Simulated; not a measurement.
Cr3Rh: which magnetic state is lowest?

Level of theory: DFT PBE, scalar-relativistic, plane waves, PAW.

```
Cr Rh
1.0
     0.00000    2.96239    2.96239
     2.96239    0.00000    2.96239
     2.96239    2.96239    0.00000
Cr Rh
3 1
Direct
  0.25000 0.25000 0.25000
  0.75000 0.75000 0.75000
  0.50000 0.50000 0.50000
  0.00000 0.00000 0.00000
```

```
plane-wave cutoff                               : 420 eV
Γ-centred k-mesh                                : 12×12×12
occupation rule                                 : Gaussian smearing, 0.1 eV
list of starting moments (μB, in atom order)    : 3 3 3 0
check for lower electronic states after the SCF : off
```

All runs keep this geometry, which stands near equilibrium for the lowest state (largest force there 0.000 eV/Å, pressure 0.0 GPa; forces reach 0.21 eV/Å in another state) and needn't be a stable compound; relaxing each order would shift the differences by some 30 meV/atom, going by the pressures and a bulk modulus of about 150 GPa. Signs run over the atoms with starting moments. A propagation vector, in units of the reciprocal vectors, doubles the cell, which takes an equally dense mesh. The large starts are 4.5 4.5 4.5 0 μB. The small starts are 0.5 0.5 0.5 0 μB. Site moments are spin moments in atom-centred spheres that scale with the neighbour distance. The states are those that the runs reached from these starts; a lower one can exist.

Question: Starts tried: no spin; ferromagnetic; large parallel starting moments; ferrimagnetic in the cell, signs ++-; ferrimagnetic in the cell, signs +-+; antiferromagnetic, doubled cell, propagation vector (0, 0, 1/2); antiferromagnetic, doubled cell, propagation vector (0, 1/2, 1/2); small parallel starting moments. Which state comes out lowest, and what are the moments?

Answer: The lowest state is ferrimagnetic, reached from the start “ferromagnetic” and the start “large parallel starting moments” and the start “ferrimagnetic in the cell, signs ++-” and the start “ferrimagnetic in the cell, signs +-+” and the start “small parallel starting moments”, with site moments (μB) Cr -1.98 (×2), Cr +1.61, Rh -0.43.

```tsv
start	ends	energy above lowest (meV/atom)	site moments (μB)	gap on mesh (eV)	P (GPa)
no spin	non-magnetic	121	none over 0.05	metal	-10.3
ferromagnetic	ferrimagnetic	0.00	Cr +1.98 (×2), Cr -1.61, Rh +0.43	metal	0.0
large parallel starting moments	ferrimagnetic	0.00	Cr +1.98 (×2), Cr -1.61, Rh +0.43	metal	0.0
ferrimagnetic in the cell, signs ++-	ferrimagnetic	0.00	Cr +1.98 (×2), Cr -1.61, Rh +0.43	metal	0.0
ferrimagnetic in the cell, signs +-+	ferrimagnetic	0.00	Cr -1.98 (×2), Cr +1.61, Rh -0.43	metal	0.0
antiferromagnetic, doubled cell, propagation vector (0, 0, 1/2)	antiferromagnetic	88.8	Cr +1.49 (×2), Cr -0.63, Cr -1.49 (×2), Cr +0.63	metal	-5.3
antiferromagnetic, doubled cell, propagation vector (0, 1/2, 1/2)	antiferromagnetic	89.8	Cr +1.49 (×2), Cr -1.49 (×2)	metal	-5.9
small parallel starting moments	ferrimagnetic	0.00	Cr +1.98 (×2), Cr -1.61, Rh +0.43	metal	0.0
```

Cost: 8 runs of about 18 core-minutes in all, on Intel Xeon Processor @ 2.50GHz (Skylake/Cascade Lake) (shared hosts).